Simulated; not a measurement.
## A Zn vacancy in wurtzite ZnO, 95 atoms, charge +1

Computed with DFT, PBEsol, PAW, plane waves.

Command:

```sh
dft run in.yaml --threads 8 --pin off --max-ram 118750MiB --runs-dir r --events-out ev --progress --plain --backend cuda --devices 0, --max-vram 170GiB
```

The input less its lattice and atoms (starting moments on atoms near the defect: 1 μB in all):

```yaml
crystal:
  symmetry: { detect: false }
kpoints:
  mp_grid: { grid: [1, 1, 1], shift: [0.25, 0.25, 0.25] }
hamiltonian:
  xc: pbesol
total_charge: 1
magnetization:
  spin_polarized: true
scf:
  occupations: { method: fermi_dirac, width: 0.01 }
relax:
  f_tol: 0.03
  max_steps: 80
  escape_saddle: false
  adjacent_minimum: "off"
output:
  forces: true
  eigenvalues: true
  populations: true
  charged_corrections: { epsilon: 8.3 }
```

Start:

```
Zn O
1.0
     9.68977    0.00000    0.00000
     0.00000   11.18878    0.00000
     0.00000    0.00000   10.42904
Zn O
47 48
Direct
  0.16956 0.08517 0.24874
  0.16896 0.08215 0.74603
  0.99735 0.33253 0.25000
  0.99965 0.33244 0.75238
  0.50276 0.08468 0.24569
  0.50038 0.08067 0.75147
  0.33581 0.33550 0.25070
  0.33160 0.33365 0.74962
  0.16432 0.58242 0.24830
  0.16790 0.58363 0.75249
  0.99875 0.83338 0.24918
  0.00208 0.83036 0.75209
  0.83542 0.08183 0.24970
  0.83017 0.08054 0.74738
  0.66743 0.33407 0.24836
  0.66602 0.33469 0.74755
  0.49683 0.58452 0.25035
  0.49997 0.58404 0.74897
  0.33456 0.83243 0.25137
  0.32869 0.83457 0.74745
  0.83081 0.58633 0.24999
  0.83257 0.58526 0.74826
  0.67061 0.83415 0.25003
  0.66880 0.83099 0.74828
  0.00132 0.16764 0.49881
  0.99790 0.16665 0.00212
  0.33209 0.17032 0.49961
  0.33730 0.16278 0.00446
  0.16553 0.41684 0.49513
  0.17125 0.41528 0.00180
  0.99970 0.66470 0.49848
  0.00242 0.66683 0.99949
  0.66688 0.16542 0.49943
  0.66549 0.16556 0.99717
  0.49611 0.41624 0.99808
  0.33203 0.66791 0.49641
  0.33184 0.66393 0.00121
  0.16370 0.91728 0.49823
  0.16811 0.91520 0.00173
  0.83149 0.41836 0.49791
  0.83519 0.41564 0.00004
  0.66235 0.66619 0.50068
  0.66763 0.66837 0.99733
  0.49751 0.91785 0.49866
  0.49993 0.91364 0.99866
  0.83513 0.91930 0.50288
  0.83071 0.91804 0.99733
  0.99899 0.16863 0.18730
  0.99845 0.17005 0.68653
  0.33090 0.16605 0.19182
  0.33255 0.16961 0.68654
  0.16871 0.41751 0.18699
  0.17066 0.41628 0.68807
  0.00343 0.66385 0.18762
  0.00193 0.66806 0.68814
  0.66852 0.16613 0.18640
  0.66505 0.16670 0.68754
  0.50013 0.41727 0.19211
  0.49757 0.41587 0.68541
  0.33369 0.66986 0.19099
  0.33224 0.66585 0.68934
  0.16648 0.91526 0.19034
  0.16980 0.91797 0.68979
  0.83153 0.41966 0.18777
  0.83493 0.41744 0.68968
  0.66653 0.66535 0.18725
  0.66332 0.66764 0.68848
  0.50037 0.91521 0.18904
  0.50219 0.91573 0.68724
  0.83008 0.91843 0.19232
  0.83756 0.91587 0.69019
  0.16759 0.08272 0.43540
  0.16593 0.08274 0.93888
  0.00153 0.33287 0.44000
  0.00028 0.33546 0.93695
  0.50142 0.08407 0.43845
  0.49789 0.08251 0.93715
  0.33220 0.33389 0.43877
  0.33242 0.33336 0.93976
  0.16566 0.58337 0.43905
  0.16813 0.58132 0.93958
  0.99526 0.83260 0.43726
  0.99828 0.83422 0.94022
  0.82996 0.08355 0.44018
  0.83647 0.08436 0.94161
  0.66782 0.33132 0.43907
  0.66344 0.33336 0.94059
  0.50132 0.58123 0.44105
  0.49856 0.58172 0.93707
  0.33301 0.83059 0.43850
  0.33265 0.83297 0.93870
  0.83294 0.58328 0.44044
  0.83561 0.58400 0.93772
  0.66541 0.83229 0.43717
  0.66849 0.83360 0.93825
```

Steps:

```
 step  energy less the first (eV)  largest force component (eV/Å)
start                       0.000                           1.092
    1                      -0.599                           0.710
    2                      -1.086                           0.229
    3                      -1.122                           0.068
    4                      -1.124                           0.012
```

End:

```
Zn O
1.0
     9.68977    0.00000    0.00000
     0.00000   11.18878    0.00000
     0.00000    0.00000   10.42904
Zn O
47 48
Direct
  0.16740 0.08435 0.25035
  0.16595 0.08362 0.74932
  0.99951 0.33469 0.25058
  0.00002 0.33332 0.74903
  0.49956 0.08329 0.24910
  0.49965 0.08347 0.74877
  0.33457 0.33440 0.25111
  0.33486 0.33373 0.74428
  0.16658 0.58307 0.24951
  0.16715 0.58323 0.74955
  0.99964 0.83389 0.24987
  0.99983 0.83310 0.75094
  0.83197 0.08440 0.25030
  0.83329 0.08375 0.74950
  0.66319 0.33470 0.25123
  0.66563 0.33401 0.74551
  0.49939 0.57964 0.25139
  0.50058 0.58193 0.74587
  0.33309 0.83188 0.25017
  0.33328 0.83333 0.74982
  0.83260 0.58304 0.25000
  0.83296 0.58325 0.74938
  0.66635 0.83177 0.25039
  0.66653 0.83348 0.74981
  0.00064 0.16825 0.49796
  0.00015 0.16715 0.00056
  0.33476 0.16818 0.49834
  0.33343 0.16680 0.99851
  0.17026 0.41779 0.49940
  0.16705 0.41648 0.99859
  0.99995 0.66656 0.50026
  0.99999 0.66640 0.00028
  0.66599 0.16793 0.49864
  0.66671 0.16680 0.99879
  0.49964 0.41649 0.99247
  0.33522 0.66487 0.49937
  0.33364 0.66669 0.99918
  0.16628 0.91625 0.50057
  0.16681 0.91703 0.00038
  0.82998 0.41693 0.49907
  0.83314 0.41657 0.99917
  0.66468 0.66505 0.49884
  0.66644 0.66657 0.99937
  0.50013 0.91547 0.49906
  0.50012 0.91668 0.00020
  0.83423 0.91657 0.50063
  0.83328 0.91700 0.00034
  0.99984 0.16722 0.19030
  0.99976 0.16685 0.68804
  0.33380 0.16623 0.18725
  0.33270 0.16550 0.68821
  0.16606 0.41714 0.18739
  0.16605 0.41706 0.68878
  0.99977 0.66693 0.18984
  0.00019 0.66673 0.68972
  0.66582 0.16656 0.18767
  0.66677 0.16580 0.68836
  0.49941 0.41610 0.18340
  0.50035 0.41667 0.70727
  0.33302 0.66599 0.18804
  0.33301 0.66724 0.68884
  0.16703 0.91690 0.18993
  0.16626 0.91637 0.68993
  0.83291 0.41686 0.18809
  0.83427 0.41701 0.68863
  0.66648 0.66594 0.18824
  0.66744 0.66756 0.68875
  0.49990 0.91592 0.18985
  0.49993 0.91640 0.68880
  0.83268 0.91710 0.18996
  0.83378 0.91666 0.68999
  0.16568 0.08160 0.43978
  0.16594 0.08324 0.93892
  0.00006 0.33535 0.44005
  0.99987 0.33324 0.93848
  0.49989 0.08198 0.43914
  0.50005 0.08284 0.93827
  0.31569 0.32468 0.43196
  0.33135 0.33224 0.93694
  0.16609 0.58417 0.43931
  0.16645 0.58362 0.93882
  0.99999 0.83304 0.43955
  0.99995 0.83335 0.94028
  0.83433 0.08229 0.43979
  0.83383 0.08335 0.93909
  0.68257 0.32504 0.43234
  0.66848 0.33231 0.93773
  0.49975 0.59840 0.43238
  0.49987 0.58535 0.93812
  0.33202 0.83371 0.43971
  0.33311 0.83377 0.93929
  0.83366 0.58394 0.43982
  0.83348 0.58351 0.93875
  0.66819 0.83431 0.43982
  0.66680 0.83371 0.93933
```

Self-consistency was reached.

Time: 8 s of wall time on one NVIDIA GB200 with 8 processor threads, on a host shared with other runs; peak host memory 2.1 GiB.

(1) How much energy did the relaxation gain, and which atom moved most?

The moment started at 1 μB and ended at 1.1 μB; no other spin state is shown. The one k point has no symmetry partners, which can distort the end along one axis.

Results:

(1) 1.12 eV in 4 steps, from a start with small random displacements; atom 59 (O) moved 0.23 Å, the median atom 0.04 Å (drift of the whole cell removed).
